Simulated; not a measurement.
input.yaml

```yaml
crystal:
  lattice:
    - [-1.6318100944, 1.6318100944, 1.6318100944]
    - [1.6318100944, -1.6318100944, 1.6318100944]
    - [1.6318100944, 1.6318100944, -1.6318100944]
  atoms:
    - { symbol: Ga, position: [0.0, 0.0, 0.0] }
hamiltonian:
  xc: lda
  pseudopotentials:
    kind: paw
    paw:
      Ga: "pseudopotentials/Ga.paw"
basis:
  ecutwfc: 420
  fft_grid_basis: typed
kpoints:
  mp_grid: { grid: [22, 22, 22], shift: [0, 0, 0] }
magnetization:
  spin_polarized: false
scf:
  occupations: { method: fermi_dirac, width: 0.1 }
```

and its output:

```
Warning: the record states the generating functional pbe (its physics header spells it `PBE`), which answers neither for hamiltonian.xc's functional nor for the lda family's — results may be inconsistent (PPs are generated against a specific XC)
Engine: dft, aarch64-unknown-linux-gnu
Pseudopotentials: kind: paw
Pseudopotential: Ga, paw, valence charge 13, recommended cutoff 420 eV (normal) 
Functional definition: SPW92
  exchange = slater_x
  correlation = pw_c
Crystal: 1 atoms, lattice volume = 17.381 Å³
Basis set: ecut = 420 eV, 321 PW (Γ)
Bands: 11, of which v1, the nominal top of the filled ones, is band 7 counted from 1 (6 counted from 0)
Symmetry: 48 space group operations
Space group: Im-3m (ITA 229), of the structure as read, at distance tolerance 2.6e-5 Å
k-points: 328 of 10648
Non-local potential: Ga, projectors of the file, l = 0: 2, l = 1: 2, l = 2: 3, l = 3: 1
PAW form: soft (Blöchl's): semilocal exchange-correlation on the pseudo side does not see the compensation charge
PAW frozen core: Ga, regenerated for the run's functional, and the local potential with it (the file was generated under x = pbe(κ = 0.804, μ = 0.2195149727645171), c = pbe(β = 0.06672455060314922))
PAW one-centre angular grid: Ga, 590 points (default); XC on 64 Gauss nodes
Initial density: superposition of atomic densities (neutral atoms: chi_scale 0, normalization atom), corrected by the library's trained network
Initial wavefunctions: pseudopotential atomic-orbital guess
Functional: x = slater, c = lda
SCF iter   1: F=—  HF=-3706.919480 eV  |F-HF|=—  |Δ(HF+E_count)|=         —  Δρ=5.40e-3  dr2=1.86e-3  ethr=1.77e-3  ⟨swp⟩=5.0  Hψ=21116  notcnv=0
SCF iter   2: F=—  HF=-3706.918657 eV  |F-HF|=—  |Δ(HF+E_count)|=   8.23e-4  Δρ=2.52e-3  dr2=4.01e-4  ethr=1.43e-5  ⟨swp⟩=2.0  Hψ=7963  notcnv=0
SCF iter   3: F=—  HF=-3706.918582 eV  |F-HF|=—  |Δ(HF+E_count)|=   7.49e-5  Δρ=1.08e-4  dr2=9.53e-7  ethr=3.08e-6  ⟨swp⟩=1.4  Hψ=3844  notcnv=0
SCF iter   4: F=—  HF=-3706.918581 eV  |F-HF|=—  |Δ(HF+E_count)|=   8.05e-7  Δρ=3.19e-5  dr2=9.13e-8  ethr=7.33e-9  ⟨swp⟩=2.0  Hψ=5487  notcnv=0
iter 5 did not close the SCF: its close was put off for the readings that it lacked (scf_convergence_deferred on its scf_iter line)
SCF iter   5: F=-3706.918581 eV  HF=-3706.918581 eV  |F-HF|=2.66e-9  |Δ(HF+E_count)|=   6.95e-8  Δρ=9.09e-6  dr2=4.22e-9  ethr=7.02e-10  ⟨swp⟩=2.0  Hψ=5240  notcnv=0
SCF iter   6: F=-3706.918581 eV  HF=-3706.918581 eV  |F-HF|=8.28e-11  |Δ(HF+E_count)|=   3.70e-9  Δρ=6.98e-7  dr2=4.53e-11  ethr=3.25e-11  ⟨swp⟩=1.0  Hψ=10453  notcnv=0
SCF 1 converged in 6 iterations: F = -3706.918581 eV  dr2 = 4.53e-11
SCF converged after 6 iterations
Free energy (F): -3706.918581 eV
Harris-Foulkes:  -3706.918581 eV  (|F-HF|=8.28e-11)
Internal energy: -3706.906343 eV  (E = F + TS)
E sigma→0 (E₀):  -3706.912462 eV
Entropy (-TS):   -0.012238 eV (-12.238 meV/atom)
Fermi energy:    10.509119 eV
--- Per-component energies (eV) ---
  E_band       = -26.848451
  E_kinetic    = 115.991457
  E_local      = -1726.014929  (includes V_loc(G=0)·N_el)
  E_nonlocal   = 423.758882
  E_hartree    = 813.136179
  E_xc         = -69.779790
  E_vxc        = -59.631855  (∫ρ·V_xc dr)
  E_paw        = -1908.917190  (= ΣΔE_a)
  E_vpaw       = -407.224012  (= ΣTr[D̂ρ^β])
  E_aug_tail   = -0.000127  (compensation charges beyond the density's cutoff)
  E_ewald      = -1356.809305
  E_core_change = 1.728480  (= ΣΔE_core)
  E_smearing   = -0.012238  (= −TS)
  E_closure    = 0.000000  (closes the sum)
  Σ components = -3706.918581   (vs F -3706.918581, Δ=0.00e0)
```

Timing: the run behind this needed 1.6 s on 2 threads of Arm Neoverse V1. The host was shared, so the time is rough. The program was a development build.
